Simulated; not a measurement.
# RbCl in the CsCl-type structure

Computed with an electronic-structure code (plane waves, PAW, 420 eV cutoff): PBE, scalar-relativistic, no spin polarisation, Γ-centred 10×10×10 mesh, 0.05 eV Gaussian smearing; PAW files: the program's generated set soft_2.

```xyz
2
Lattice="4.0013 0.0000 0.0000 0.0000 4.0013 0.0000 0.0000 0.0000 4.0013" Properties=species:S:1:pos:R:3 pbc="T T T"
Rb    0.0000    0.0000    0.0000
Cl    2.0007    2.0007    2.0007
```

The compound is reported in the structure type of the start.

The geometry was relaxed with PBE and stays fixed; the gap of the first row includes a band path, the others are on their meshes. A negative pressure means that the level wants a smaller cell.

```tsv
level	k-mesh	gap (eV)	P (GPa)	rough cost (core-min)
PBE	10×10×10	4.76	0.0	–
PBEsol	10×10×10	4.57	-1.4	0.06
```

(1) One more run on this cell gave a gap of 5.51 eV, a pressure of -0.9 GPa. Which level was it?
A. PBE with spin–orbit coupling (10×10×10)
B. LDA (10×10×10)
C. r²SCAN (10×10×10, 500 eV)
D. HSE06 (4×4×4)

(2) One more run on this cell gave a gap of 4.32 eV, a pressure of -2.9 GPa. Which level was it?
A. r²SCAN (10×10×10, 500 eV)
B. PBE with spin–orbit coupling (10×10×10)
C. LDA (10×10×10)
D. HSE06 (4×4×4)

Answers:

(1) C.

(2) C.

The levels offered and not asked for:
```
                       level    k-mesh  gap (eV)  P (GPa)  rough cost (core-min)
                       HSE06     4×4×4      6.08     -0.4                    0.3
PBE with spin–orbit coupling  10×10×10      4.75      0.0                    0.4
```

**Why the levels differ.**

To first order a pressure P at this geometry moves the equilibrium volume by ΔV/V ≈ P/B0, with B0 = 16.5 GPa from PBE's equation of state: r²SCAN −0.94/16.5 = −5.7 %, about 30.2 Å³/atom; PBEsol −1.40/16.5 = −8.5 %, about 29.3 Å³/atom; HSE06 −0.38/16.5 = −2.3 %, about 31.3 Å³/atom (from 32.03). These are estimates, not relaxations, and those over 6 % overshoot where the cell shrinks, since it stiffens.

The pressures rise from LDA over PBEsol to PBE. The gradient terms favour an uneven density and so weaken the binding; PBEsol's are smaller than PBE's, and LDA has none.

Spin–orbit coupling leaves the gap on the mesh nearly as it is, so the states at the edges carry little orbital momentum on heavy atoms, or both edges shift alike.

HSE06 widens the gap from 4.76 to 6.08 eV (meshes differ): its quarter of short-range exact exchange removes part of the self-interaction that holds occupied states too high in PBE.

Kohn–Sham gaps of semilocal functionals lie under measured ones, often by a third or more.

The hybrid's mesh is coarser. The hybrid's pressure is less tightly converged. Pressures are a third of the stress tensor's trace; costs are rough, on shared cores (Arm Neoverse V1).

RbCl comes out as a wide-gap, soft ionic solid at every level. The gap separates a valence band of mainly Cl 3p character from a conduction band of largely cation and anion s character, with Rb 4d states probably close above. Because the valence edge sits on a light anion, spin-orbit coupling barely moves the gap, from 4.76 to 4.75 eV, even though Rb is fairly heavy.

The low bulk modulus of 16.5 GPa reflects singly charged, large ions held by a modest Madelung attraction. Small differences in the description of cohesion therefore become sizeable differences in volume. Gap and pressure do not rise together throughout: r²SCAN and HSE06 give wider gaps than PBE yet still favour a smaller cell, possibly because they treat the overlap and attraction of the closed shells differently.

At ambient conditions RbCl adopts the rock-salt structure, and the eightfold-coordinated form appears under modest compression. The relaxed cell thus describes the dense polymorph released to zero pressure, and without a rock-salt calculation its relative stability remains open.
